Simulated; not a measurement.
input.yaml

```yaml
crystal:
  lattice:
    - [3.7214443617, 0.0, 0.0]
    - [-1.8607221808, 3.222865356, 0.0]
    - [0.0, 0.0, 6.0727763177]
  atoms:
    - { symbol: Dy, position: [0.3333333333, 0.6666666667, 0.25], spin: 4.579 }
    - { symbol: Dy, position: [0.6666666667, 0.3333333333, 0.75], spin: 4.579 }
hamiltonian:
  xc: blyp
  pseudopotentials:
    kind: paw
    paw:
      Dy: "pseudopotentials/Dy.paw"
basis:
  ecutwfc: 420
  fft_grid_basis: typed
kpoints:
  mp_grid: { grid: [5, 5, 3], shift: [0, 0, 0] }
magnetization:
  spin_polarized: true
scf:
  occupations: { method: fermi_dirac, width: 0.1 }
```

Terminal output

```
Warning: where this run starts from atoms, the 4f shell of Dy (site 0, from 0) starts with a moment of 4.54 μB, by Hund's first rule and in the place of the 4.58 μB that the deck gives it, the electrons of either spin spread evenly over its orbitals. The first iterations hold it so, then one of them chooses the order of the orbitals in the run's own bands; that SCF has its whole band count from the start. From atoms the spins of two such shells start parallel, and a state with them opposed can lie lower; the other sense is tried behind the close alone, where the run goes by scf.lower_state_search: standard or full and nothing bars that. To start from spheres of the given moment, with no order chosen, type scf.initial_density.shell_occupations: []
Warning: where this run starts from atoms, the 4f shell of Dy (site 1, from 0) starts with a moment of 4.54 μB, by Hund's first rule and in the place of the 4.58 μB that the deck gives it, the electrons of either spin spread evenly over its orbitals. The first iterations hold it so, then one of them chooses the order of the orbitals in the run's own bands; that SCF has its whole band count from the start. From atoms the spins of two such shells start parallel, and a state with them opposed can lie lower; the other sense is tried behind the close alone, where the run goes by scf.lower_state_search: standard or full and nothing bars that. To start from spheres of the given moment, with no order chosen, type scf.initial_density.shell_occupations: []
Engine: dft, aarch64-unknown-linux-gnu
Pseudopotentials: kind: paw
Pseudopotential: Dy, paw, valence charge 20, recommended cutoff 420 eV (normal) 
Functional definition: BLYP
  parameter beta = 0.0042
  parameter a = 0.04918
  parameter b = 0.132
  parameter c = 0.2533
  parameter d = 0.349
  exchange = b88_x(beta = beta)
  correlation = lyp_c(a = a, b = b, c = c, d = d)
Crystal: 2 atoms, lattice volume = 72.835 Å³
Basis set: ecut = 420 eV, 1389 PW (Γ), exchange–correlation on 50×50×90 points (8 copies of the dense FFT grid, shifted against one another)
Bands: 30, of which v1, the nominal top of the filled ones, is band 20 counted from 1 (19 counted from 0)
Symmetry: 24 space group operations
Space group: P63/mmc (ITA 194), of the structure as read, at distance tolerance 4.2e-5 Å
Magnetic group: BNS 194.263 (UNI 1493), of the structure as read, at distance tolerance 4.2e-5 Å
k-points: 10 of 75
Non-local potential: Dy, projectors of the file, l = 0: 3, l = 1: 2, l = 2: 2, l = 3: 3
PAW form: soft (Blöchl's): semilocal exchange-correlation on the pseudo side does not see the compensation charge
PAW frozen core: Dy, regenerated for the run's functional, and the local potential with it (the file was generated under x = pbe(κ = 0.804, μ = 0.2195149727645171), c = pbe(β = 0.06672455060314922))
PAW one-centre angular grid: Dy, 590 points (default); XC on 64 Gauss nodes
Initial density: superposition of atomic densities (chi_scale 0.1, normalization cell)
Initial wavefunctions: pseudopotential atomic-orbital guess
Functional: x = b88, c = lyp
SCF iter   1: F=—  HF=-21254.597975 eV  |F-HF|=—  |Δ(HF+E_count)|=         —  Δρ=1.89e-2 (↑3.74e-3 ↓1.89e-2)  dr2=2.33e-1  dr2_m=5.73e-2  M=9.231 μB ∫|m|=9.241 μB  β_m=0.30  ethr=3.10e-3  ⟨swp⟩=4.5  Hψ=2136  notcnv=0
spin=Collinear: Kerker preconditioning applied to the charge; magnetization (m = ρ↑ − ρ↓) channel mixes plain (no charge-response kernel on spin).
...
Mixer restart at iter 17: flushing history
SCF iter  18: F=—  HF=-21254.932716 eV  |F-HF|=—  |Δ(HF+E_count)|=         —  Δρ=2.22e-5 (↑2.05e-5 ↓2.22e-5)  dr2=1.13e-6  dr2_m=6.66e-8  M=9.405 μB ∫|m|=9.416 μB  β_m=0.85  ethr=1.84e-8  ⟨swp⟩=7.5  Hψ=3527  notcnv=0
SCF iter  19: F=—  HF=-21254.932717 eV  |F-HF|=—  |Δ(HF+E_count)|=   1.00e-6  Δρ=1.28e-5 (↑1.20e-5 ↓1.28e-5)  dr2=2.34e-7  dr2_m=4.96e-8  M=9.406 μB ∫|m|=9.417 μB  β_m=0.92  ethr=2.83e-9  ⟨swp⟩=2.1  Hψ=1979  notcnv=0
SCF iter  20: F=—  HF=-21254.932718 eV  |F-HF|=—  |Δ(HF+E_count)|=   5.21e-7  Δρ=2.18e-5 (↑1.27e-5 ↓2.18e-5)  dr2=6.69e-7  dr2_m=3.69e-8  M=9.406 μB ∫|m|=9.417 μB  β_m=0.92  ethr=5.84e-10  ⟨swp⟩=2.0  Hψ=1914  notcnv=0
SCF iter  21: F=—  HF=-21254.932718 eV  |F-HF|=—  |Δ(HF+E_count)|=   7.38e-7  Δρ=7.62e-6 (↑5.75e-6 ↓7.62e-6)  dr2=7.45e-8  dr2_m=5.43e-9  M=9.407 μB ∫|m|=9.418 μB  β_m=0.96  ethr=5.84e-10  ⟨swp⟩=2.7  Hψ=2069  notcnv=0
SCF iter  22: F=—  HF=-21254.932719 eV  |F-HF|=—  |Δ(HF+E_count)|=   3.35e-7  Δρ=6.62e-6 (↑1.49e-6 ↓6.62e-6)  dr2=2.60e-8  dr2_m=5.76e-9  M=9.407 μB ∫|m|=9.418 μB  β_m=0.77  ethr=1.86e-10  ⟨swp⟩=2.5  Hψ=1745  notcnv=0
SCF iter  23: F=—  HF=-21254.932719 eV  |F-HF|=—  |Δ(HF+E_count)|=   6.50e-7  Δρ=4.82e-6 (↑1.54e-6 ↓4.82e-6)  dr2=6.23e-9  dr2_m=3.80e-9  M=9.407 μB ∫|m|=9.418 μB  β_m=0.99  ethr=6.49e-11  ⟨swp⟩=2.1  Hψ=1918  notcnv=0
SCF iter  24: F=-21254.932720 eV  HF=-21254.932720 eV  |F-HF|=5.65e-8  |Δ(HF+E_count)|=   4.23e-7  Δρ=4.58e-6 (↑6.80e-7 ↓4.58e-6)  dr2=6.08e-9  dr2_m=3.27e-9  M=9.407 μB ∫|m|=9.418 μB  ethr=1.56e-11  ⟨swp⟩=2.0  Hψ=3404  notcnv=0
SCF 2 converged in 24 iterations: F = -21254.932720 eV  dr2 = 6.08e-9
SCF converged after 24 iterations
Magnetization: 9.4070 μB (24.7035 up, 15.2965 down)
Absolute magnetization: 9.4175 μB (∫|ρ↑−ρ↓|, with the PAW one-centre terms)
Spin contamination: 0.0983 ħ² per cell (⟨S²⟩ above its minimum at these occupations)
Per-site moments (μB) at R_I (Å): [(4.636790798381496, 1.534368912746159), (4.636790798381494, 1.534368912746159)]
Free energy (F): -21254.932720 eV
Harris-Foulkes:  -21254.932720 eV  (|F-HF|=5.65e-8)
Internal energy: -21254.614986 eV  (E = F + TS)
E sigma→0 (E₀):  -21254.773853 eV
Entropy (-TS):   -0.317734 eV (-158.867 meV/atom)
Fermi energy:    11.025996 eV
--- Per-component energies (eV) ---
  E_band       = -57.737901
  E_kinetic    = 722.215675
  E_local      = -7321.410957  (includes V_loc(G=0)·N_el)
  E_nonlocal   = 1569.596405
  E_hartree    = 3031.633288
  E_xc         = -354.645800
  E_vxc        = -405.814087  (∫ρ·V_xc dr)
  E_paw        = -13883.457146  (= ΣΔE_a)
  E_vpaw       = -685.598476  (= ΣTr[D̂ρ^β])
  E_aug_tail   = -0.000003  (compensation charges beyond the density's cutoff)
  E_ewald      = -5018.766961
  E_core_change = 0.220514  (= ΣΔE_core)
  E_smearing   = -0.317734  (= −TS)
  E_closure    = 0.000000  (closes the sum)
  Σ components = -21254.932720   (vs F -21254.932720, Δ=0.00e0)
--- Band table (eV; the first three rows and the last of 36) ---
  k-point 0 ↑: bands = ["-35.9893", "-35.9588", "-12.1477", "-11.7607", "-11.7602", "-11.7004", "-11.6998", "-11.6993", "6.2392", "7.8347", "7.8473", "7.8664", "7.8714", "7.9098", "7.9180", "7.9221", "7.9303", "8.4270", "8.4371", "8.4476", "8.5031", "8.5059", "8.5209", "9.0363", "11.8085", "12.8863", "12.9062", "12.9128", "13.4294", "13.4362"]
  k-point 1 ↑: bands = ["-35.9817", "-35.9665", "-12.0401", "-11.8167", "-11.7456", "-11.7450", "-11.7151", "-11.7146", "6.8785", "7.8333", "7.8399", "7.8745", "7.8856", "7.8926", "7.9079", "7.9292", "7.9361", "8.3051", "8.4312", "8.4545", "8.4584", "8.4850", "8.5122", "8.5202", "11.6943", "12.3634", "12.7909", "12.7969", "13.0727", "13.0790"]
  k-point 2 ↑: bands = ["-35.9798", "-35.9544", "-12.0943", "-11.8799", "-11.8212", "-11.7970", "-11.7225", "-11.7192", "7.0472", "7.8440", "7.8461", "7.8597", "7.8653", "7.8935", "7.8959", "7.9069", "7.9224", "8.4322", "8.4492", "8.4715", "8.5017", "8.5137", "8.5215", "9.8220", "11.2194", "11.8682", "12.6772", "13.2803", "13.5069", "13.7234"]
  k-point 17 ↓: bands = ["-34.0113", "-34.0076", "-10.7244", "-10.6884", "-10.5449", "-10.4796", "-10.4062", "-10.3639", "10.1066", "10.4867", "10.7292", "10.7696", "10.8153", "10.8477", "10.9175", "10.9367", "11.4828", "11.4939", "11.9159", "11.9211", "11.9963", "12.0050", "12.0410", "12.0909", "12.1317", "12.1499", "12.4265", "12.4906", "13.9569", "15.1011"]
```

The f occupation was not exhaustively searched.

Run time: the run behind this (2 atoms in its input) needed 14 s of wall time on 4 threads (processor not recorded). The program was a development build.
